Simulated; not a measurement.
MnPb: reading a single point

```
Mn Pb
1.0
    -0.09404    2.91334    3.08220
     2.81519    0.00980    2.97837
     2.92413    2.91845   -0.09915
Mn Pb
1 1
Direct
  0.98254 0.01990 0.98886
  0.24507 0.24856 0.25361
```

The numbers come from plane-wave PAW DFT: r2SCAN, no spin polarisation, 500 eV, 5×5×5 (shifted by 0.5, 0, 0 steps) k points, fermi-dirac occupations (width 0.1 eV). Nothing was relaxed.

Question: Is there a gap?

Answer: It is a metal, with about 7.8 states/eV a cell as the mean within 0.25 eV of the Fermi level, mostly Mn d (96 %).

Question: Which element gives electrons and which takes them?

Answer: Bader charges in e: Mn +0.34, Pb -0.34. In the mean Mn gives up most and Pb takes most.

Question: What does the stress say?

Answer: The pressure is 0.2 GPa (compression positive), so with the atoms held at these fractions the cell is close to zero pressure. The principal stresses -1.1, 0.1, 1.5 GPa differ, so its shape would change too.

Question: What do density and ELF say about some of the short contacts?

Answer: Mn–Pb at 2.54 Å: least valence density 0.45 e/Å³ and ELF 0.39 there. Both are smooth PAW fields, read partly inside the augmentation spheres.

Origin: a cell with some sites substituted, so it need not be a known compound. Caveats: no spin polarisation, so a magnetic state may lie lower; the k mesh is coarse if the cell is a metal.

Run time: the run behind this (2 atoms in its input) took 45 s of wall time on 2 threads (processor not recorded). The program was a development build.
